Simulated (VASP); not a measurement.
**LaAs in VASP: one cell, several levels of theory**

Aim: gap, levels, forces and stress of LaAs built on the rocksalt prototype, under -2.1 % biaxial strain in x and y, z held at fixed geometry. Runs: PBE, r2SCAN.

Program: VASP 6.6.1. PAW datasets, plane waves. No spin polarisation and no zero-point or thermal motion.

### 1 The cell

The cell comes from an earlier relaxation with r2SCAN in another program, then strained, with the atoms relaxed again.

The symmetry is I4/mmm (No. 139, tetragonal); conventional cell a = 4.294 Å, c = 6.204 Å, 28.60 Å³ an atom. La has 6 As at 3.04–3.10 Å; As has 6 La at 3.04–3.10 Å.

As a file:

```cif
data_structure
_symmetry_space_group_name_H-M 'P 1'
_symmetry_Int_Tables_number 1
_cell_length_a 4.3409
_cell_length_b 4.3409
_cell_length_c 4.2944
_cell_angle_alpha 60.354
_cell_angle_beta 60.354
_cell_angle_gamma 59.292
_cell_volume 57.21
loop_
_atom_site_label
_atom_site_type_symbol
_atom_site_fract_x
_atom_site_fract_y
_atom_site_fract_z
_atom_site_occupancy
La1 La 0.00000 0.00000 0.00000 1
As1 As 0.50000 0.50000 0.50000 1
```

### 2 PBE

The input, INCAR:

```
ENCUT = 520.000000
SIGMA = 0.020000
EDIFF = 1.00e-07
GGA = PE
PREC = Accurate
IBRION = -1
ISIF = 2
ISMEAR = -1
NBANDS = 15
NELM = 120
NSW = 0
LASPH = .TRUE.
LCHARG = .FALSE.
LWAVE = .FALSE.
LREAL = .FALSE.
```

The input, KPOINTS:

```
KPOINTS created by Atomic Simulation Environment
0
Gamma
8 8 8
0 0 0
```

The input, KPOINTS_OPT:

```
special points
6
Reciprocal
0.0000000000 0.0000000000 0.0000000000 1
0.5000000000 0.0000000000 0.5000000000 1
0.6250000000 0.2500000000 0.6250000000 1
0.3750000000 0.3750000000 0.7500000000 1
0.5000000000 0.5000000000 0.5000000000 1
0.5000000000 0.2500000000 0.7500000000 1
```

The input, POSCAR:

```
La As
 1.0000000000000000
     0.0000000000000000    3.0365762011999999    3.1020290133000001
     3.0365762011999999    0.0000000000000000    3.1020290133000001
     3.0365762011999999    3.0365762011999999    0.0000000000000000
 La  As
   1   1
Cartesian
  0.0000000000000000  0.0000000000000000  0.0000000000000000
  3.0365762011999999  3.0365762011999999  3.1020290133000001
```

Potentials: the recommended PBE PAW datasets, 16 valence electrons in the neutral cell.

Command:

```
> mpirun -np 1 vasp_std
```

Standard output, without the iteration lines:

```text
POSCAR found type information on POSCAR LaAs
 POSCAR found :  2 types and       2 ions
 LDA part: xc-table for (Slater+PW92), standard interpolation
 POSCAR, INCAR and KPOINTS ok, starting setup
 FFT: planning ... GRIDC
 FFT: planning ... GRID_SOFT
 FFT: planning ... GRID
 WAVECAR not read
 entering main loop
 Start KPOINTS_OPT (optional k-point list driver)
k-point batch [1-6\6]
```

OSZICAR:

```text
N       E                     dE             d eps       ncg     rms          rms(c)
DAV:   1     0.130436680052E+03    0.13044E+03   -0.56370E+03  1778   0.134E+03
DAV:   2     0.898971622548E-01   -0.13035E+03   -0.11910E+03  2234   0.198E+02
DAV:   3    -0.122977436060E+02   -0.12388E+02   -0.12002E+02  2589   0.990E+01
DAV:   4    -0.128449329302E+02   -0.54719E+00   -0.54460E+00  3080   0.161E+01
DAV:   5    -0.128618608760E+02   -0.16928E-01   -0.16920E-01  2383   0.256E+00    0.342E+00
DAV:   6    -0.126683085498E+02    0.19355E+00   -0.65566E-01  3013   0.368E+00    0.207E+00
DAV:   7    -0.126670623223E+02    0.12462E-02   -0.91421E-02  2683   0.197E+00    0.955E-01
DAV:   8    -0.126760760045E+02   -0.90137E-02   -0.27757E-02  3073   0.159E+00    0.216E-01
DAV:   9    -0.126760283122E+02    0.47692E-04   -0.28107E-03  3010   0.601E-01    0.102E-01
DAV:  10    -0.126759889520E+02    0.39360E-04   -0.11302E-04  3045   0.954E-02    0.505E-02
DAV:  11    -0.126759785666E+02    0.10385E-04   -0.51579E-05  2999   0.364E-02    0.650E-03
DAV:  12    -0.126759774507E+02    0.11159E-05   -0.58431E-06  3316   0.216E-02    0.160E-03
DAV:  13    -0.126759770181E+02    0.43262E-06   -0.60607E-07  2186   0.452E-03    0.103E-03
DAV:  14    -0.126759770482E+02   -0.30038E-07   -0.57525E-08  1215   0.249E-03
   1 F= -.12675977E+02 E0= -.12675796E+02  d E =-.362475E-03
       N       E                     dE             ncg
DAV:   1     0.184683710773E+04   -0.21742E+04      180
DAV:   2     0.107997738465E+04   -0.76686E+03      235
DAV:   3     0.100665081998E+04   -0.73327E+02      256
DAV:   4     0.100378522995E+04   -0.28656E+01      331
DAV:   5     0.100371045506E+04   -0.74775E-01      237
DAV:   6     0.100369567812E+04   -0.14777E-01      331
DAV:   7     0.100369553241E+04   -0.14571E-03      230
DAV:   8     0.100369551827E+04   -0.14134E-04      325
DAV:   9     0.100369551805E+04   -0.21789E-06      215
DAV:  10     0.100369551804E+04   -0.10392E-07      153
```

The lines after F= are the extra pass for the points of KPOINTS_OPT, at fixed density; their E is not a total energy.

Parts of OUTCAR:

```text
k-points           NKPTS =     59   k-points in BZ     NKDIM =     59   number of bands    NBANDS=     15

   NELECT =      16.0000    total number of electrons

   dimension x,y,z NGX =    32 NGY =   32 NGZ =   32
   dimension x,y,z NGXF=    64 NGYF=   64 NGZF=   64

  energy-cutoff  :      520.00
  volume of cell :       57.21
      direct lattice vectors                 reciprocal lattice vectors
     0.000000000  3.036576201  3.102029013    -0.164659131  0.164659131  0.161184824
     3.036576201  0.000000000  3.102029013     0.164659131 -0.164659131  0.161184824
     3.036576201  3.036576201  0.000000000     0.164659131  0.164659131 -0.161184824

 k-points in reciprocal lattice and weights: KPOINTS created by Atomic Simulation Env
   0.00000000  0.00000000  0.00000000       0.002
   0.12500000  0.00000000  0.00000000       0.016
   0.25000000  0.00000000  0.00000000       0.016
   0.37500000  0.00000000  0.00000000       0.016
   0.50000000  0.00000000  0.00000000       0.008
   0.12500000  0.12500000  0.00000000       0.004
   0.25000000  0.12500000  0.00000000       0.016
   0.37500000  0.12500000  0.00000000       0.016
[... 51 more k-points ...]

 E-fermi :   6.1180

 k-point     1 :       0.0000    0.0000    0.0000
  band No.  band energies     occupation
      1     -25.8505      2.00000
      2      -9.4139      2.00000
      3      -9.4139      2.00000
      4      -9.4080      2.00000
      5      -3.7532      2.00000
      6       6.2157      0.01497
      7       6.2878      0.00041
      8       6.2878      0.00041
      9       7.6956      0.00000
     10       7.8626      0.00000
     11       7.8626      0.00000
     12       8.6033      0.00000
     13       8.6056      0.00000
     14       8.7724      0.00000
     15       9.1322      0.00000

 k-point     2 :       0.1250    0.0000    0.0000
  band No.  band energies     occupation
      1     -25.8446      2.00000
      2      -9.5186      2.00000
      3      -9.4177      2.00000
      4      -9.4165      2.00000
      5      -3.5572      2.00000
      6       5.4966      2.00000
      7       5.7880      2.00000
      8       5.8301      2.00000
      9       7.7962      0.00000
     10       7.9777      0.00000
     11       8.0522      0.00000
     12       8.7957      0.00000
     13       8.8238      0.00000
     14       8.9114      0.00000
     15       9.1378      0.00000

 k-point     3 :       0.2500    0.0000    0.0000
  band No.  band energies     occupation
      1     -25.8300      2.00000
      2      -9.7558      2.00000
      3      -9.4328      2.00000
      4      -9.4270      2.00000
      5      -3.0824      2.00000
      6       4.2655      2.00000
      7       5.0756      2.00000
      8       5.1038      2.00000
      9       7.9267      0.00000
     10       8.3943      0.00000
     11       8.4427      0.00000
     12       8.9579      0.00000
     13       8.9913      0.00000
     14       8.9952      0.00000
     15       9.1425      0.00000

 k-point     4 :       0.3750    0.0000    0.0000
  band No.  band energies     occupation
      1     -25.8154      2.00000
      2      -9.9709      2.00000
      3      -9.4489      2.00000
      4      -9.4361      2.00000
      5      -2.5875      2.00000
      6       3.3085      2.00000
      7       4.5769      2.00000
      8       4.5900      2.00000
      9       8.2603      0.00000
     10       8.6831      0.00000
     11       8.6991      0.00000
     12       8.9992      0.00000
     13       9.0180      0.00000
     14       9.0720      0.00000
     15       9.1471      0.00000

 k-point     5 :       0.5000    0.0000    0.0000
  band No.  band energies     occupation
      1     -25.8093      2.00000
      2     -10.0547      2.00000
      3      -9.4556      2.00000
      4      -9.4399      2.00000
      5      -2.3693      2.00000
      6       2.9412      2.00000
      7       4.4028      2.00000
      8       4.4101      2.00000
      9       8.4728      0.00000
     10       8.7523      0.00000
     11       8.7603      0.00000
     12       9.0100      0.00000
     13       9.0250      0.00000
     14       9.0906      0.00000
     15       9.1490      0.00000

 k-point     6 :       0.1250    0.1250    0.0000
  band No.  band energies     occupation
      1     -25.8430      2.00000
      2      -9.5019      2.00000
      3      -9.4379      2.00000
      4      -9.4379      2.00000
      5      -3.5420      2.00000
      6       4.9978      2.00000
      7       6.0852      1.67546
      8       6.0852      1.67546
      9       7.2790      0.00000
     10       8.3077      0.00000
     11       8.3077      0.00000
     12       8.7913      0.00000
     13       8.8007      0.00000
     14       8.9106      0.00000
     15       9.1963      0.00000

 k-point     7 :       0.2500    0.1250    0.0000
  band No.  band energies     occupation
      1     -25.8316      2.00000
      2      -9.6696      2.00000
      3      -9.4587      2.00000
      4      -9.4491      2.00000
      5      -3.2402      2.00000
      6       4.2768      2.00000
      7       5.4626      2.00000
      8       5.6426      2.00000
      9       7.3284      0.00000
     10       8.5259      0.00000
     11       8.6077      0.00000
     12       8.9025      0.00000
     13       8.9510      0.00000
     14       8.9654      0.00000
     15       9.1732      0.00000

 k-point     8 :       0.3750    0.1250    0.0000
  band No.  band energies     occupation
      1     -25.8170      2.00000
      2      -9.8769      2.00000
      3      -9.4736      2.00000
      4      -9.4680      2.00000
      5      -2.8270      2.00000
      6       3.6553      2.00000
      7       4.7604      2.00000
      8       5.0219      2.00000
      9       7.7607      0.00000
     10       8.6785      0.00000
     11       8.7637      0.00000
     12       8.9726      0.00000
     13       8.9915      0.00000
     14       9.0480      0.00000
     15       9.1501      0.00000

[... the tables of k-points 9 to 59 left out ...]

  Total        1.3549596      1.3549596      0.2397812      0.0000000      0.0000000      0.0000000
  in kB       37.9483344     37.9483344      6.7155489      0.0000000      0.0000000      0.0000000
  external PRESSURE =      27.5374059 kB  Pullay stress =       0.0000000 kB

 POSITION                                       TOTAL-FORCE (eV/Angst)
 -----------------------------------------------------------------------------------
      0.00000      0.00000      0.00000        -0.000000      0.000000     -0.000000
      3.03658      3.03658      3.10203         0.000000     -0.000000      0.000000
 -----------------------------------------------------------------------------------
    total drift:                                0.000000     -0.000000     -0.000000

  FREE ENERGIE OF THE ION-ELECTRON SYSTEM (eV)
  ---------------------------------------------------
  free  energy   TOTEN  =       -12.6759770482 eV

  energy  without entropy=      -12.6756145731  energy(sigma->0) =      -12.67579581
```

Wall time 20 s (1 MPI rank of Intel Xeon 6975P-C, shared host); peak memory 0.22 GiB.

The levels at the points of KPOINTS_OPT are read from vasprun.xml.

Band energies at the special points (eV, zero at the top of v, the last band that the electrons fill by count):

```
point    v−1      v      c   c+1
    Γ   0.00   0.00   1.41  1.57
    X  -0.38  -0.31  -0.28  2.57
    U  -1.26  -1.12   1.14  2.48
    K  -1.42  -1.12   1.16  2.52
    L  -1.88  -1.88   2.18  2.46
    W  -1.38  -1.25   1.99  2.01
```

PBE: no gap; the band counted as the lowest empty one dips 0.28 eV below the top of the last filled one. The pressure is 2.75 GPa; the forces vanish within 0.01 eV/Å.

[end of part 1 of 2]
